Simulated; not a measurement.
The calculation used an electronic-structure code, DFT PBE, scalar-relativistic, plane waves, PAW. Cutoff 420 eV, Γ-centred meshes of about 0.25 Å⁻¹ or finer for metals and 0.3 Å⁻¹ for insulators (2π included), Gaussian smearing. No spin polarisation.

Structures of Sn2GeTe4, relaxed with PBE:

A.

```
Sn Ge Te
1.0
     8.02556   -2.10819    0.00000
     8.02556    2.10819    0.00000
    -3.37542    0.00000    6.65190
Sn Ge Te
2 1 4
Direct
  0.25703 0.25703 0.27691
  0.74297 0.74297 0.72309
  0.00000 0.00000 0.00000
  0.88433 0.88433 0.55462
  0.11567 0.11567 0.44538
  0.37779 0.37779 0.03818
  0.62221 0.62221 0.96182
```

B.

```
Sn Ge Te
1.0
     2.12921    1.22930   14.02200
    -2.12921    1.22930   14.02200
     0.00000   -2.45860   14.02200
Sn Ge Te
2 1 4
Direct
  0.57348 0.57348 0.57348
  0.00214 0.00214 0.00214
  0.42802 0.42802 0.42802
  0.86667 0.86667 0.86667
  0.12907 0.12907 0.12907
  0.28924 0.28924 0.28924
  0.71138 0.71138 0.71138
```

With PBE the energies per atom relative to A are: B −16 meV.

Question: What do the differences become with r2SCAN (500 eV) at these PBE geometries?

Answer: The order stays B < A.

```csv
cell,group,"coarse PBE screen (meV/atom, to 10)","PBE, fine mesh (meV/atom)",r2SCAN at the PBE cell (meV/atom),r2SCAN pressure (GPa),gap PBE (eV),gap r2SCAN (eV)
A,C2/m,0,0,0,-1.0,0.00,0.00
B,R3m,-20,-16,-21,-1.0,0.00,0.00
```

Energies count from A, gaps are read on the mesh, and pressure is positive in compression.

The k mesh leaves some 4 meV/atom of noise in the energy of each metallic cell. Weakly bound directions are ill-defined at this level, which has no dispersion term (R3m), and this can change margins and order among such cells. These runs have no spin–orbit coupling, which can matter for Te. Cells relaxed within their symmetry can be saddle points.

Wall times with 7 atoms in the input, where recorded: r2SCAN single point (2 runs), 3.6 to 7.3 min each on one thread; PBE cell relaxation (2 runs), 6.1 to 16 min each on 1 to 4 threads. They ran on Intel Xeon at 2.7 GHz. Launch command of the longest: `dft run input.yaml --threads 1 --pin off --max-ram 2560MiB --backend cpu --events-out ev --progress --plain --runs-dir out`. The times give a sense of scale, and aren't a controlled comparison. The hosts were shared, so the times are rough. The program was a development build.
